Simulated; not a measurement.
Recipe of this trial structure of SiB6: random cell by space group and Wyckoff sites (P6/mmm, No. 191). Lengths were set from tabulated atomic sizes, so they are only a guess.

```yaml
crystal:
  lattice:
    - [4.02238, 0.00000, 0.00000]
    - [-2.01119, 3.48348, 0.00000]
    - [0.00000, 0.00000, 4.57106]
  atoms:
    - { symbol: Si, position: [0.00000, 0.00000, 0.00000] }
    - { symbol: B, position: [0.19621, 0.80379, 0.50000] }
    - { symbol: B, position: [0.19621, 0.39242, 0.50000] }
    - { symbol: B, position: [0.60758, 0.80379, 0.50000] }
    - { symbol: B, position: [0.80379, 0.19621, 0.50000] }
    - { symbol: B, position: [0.80379, 0.60758, 0.50000] }
    - { symbol: B, position: [0.39242, 0.19621, 0.50000] }
```

Method: DFT PBE, scalar-relativistic, plane waves, PAW. Cutoff 420 eV, Gaussian smearing, Γ-centred meshes. Cell and atoms relax first on a coarse mesh, the cell is then made exact in the group found at 0.06 to 0.08 Å, and last on a converged mesh; the steps can't lower the symmetry of their start. No spin polarisation.

A guess keeps its type if space group and coordination stay and the shape of the cell changes little (axis ratios within about 15 %, angles within 6°); the volume may change.

Q: Will the relaxed cell still be of the starting type?

A: It doesn't keep its type. The symmetry stays P6/mmm (No. 191). The volume per atom shrinks by 7.2 %, from 9.1 to 8.5 Å³. The shortest distance goes from 1.37 Å (B–B) to 1.67 Å (B–B). The ratio c/a of the conventional cell changes by a factor of 0.59. Counting neighbours within 15 % of an atom's shortest distance, the start has B 2, Si 12 and the end B 4, Si 12. In detail, at the end Si is surrounded by 12 B at 2.29 Å; B is surrounded by 2 B at 1.67 Å, 2 B at 1.78 Å and 2 Si at 2.29 Å.

```cif
data_structure
_symmetry_space_group_name_H-M 'P6/mmm'
_symmetry_Int_Tables_number 191
_cell_length_a 4.6795
_cell_length_b 4.6795
_cell_length_c 3.1338
_cell_angle_alpha 90.000
_cell_angle_beta 90.000
_cell_angle_gamma 120.000
_cell_volume 59.43
loop_
_atom_site_label
_atom_site_type_symbol
_atom_site_symmetry_multiplicity
_atom_site_Wyckoff_symbol
_atom_site_fract_x
_atom_site_fract_y
_atom_site_fract_z
_atom_site_occupancy
Si1 Si 1 a 0.00000 0.00000 0.00000 1
B1 B 6 m 0.20642 0.79358 0.50000 1
```

The last run used a 12×12×10 mesh (in the run's order of axes) for its 7-atom cell and Gaussian smearing of 0.10 eV. Symmetry constrained the relaxation, so the result can be a saddle point. Another cell of the same search, in R3m, lies 0.30 eV/atom lower, so this cell isn't the stable form at this level.

Time and hardware: 3 of the runs behind this (PBE cell relaxation; inputs of 7 atoms) took 12 to 39 s of wall time each, on one thread of Intel Xeon at 2.7 GHz. Launch command: `dft run input.yaml --threads 1 --pin off --max-ram 2560MiB --backend cpu --events-out ev --progress --plain --runs-dir out`. The hosts were shared, and the program was a development build.
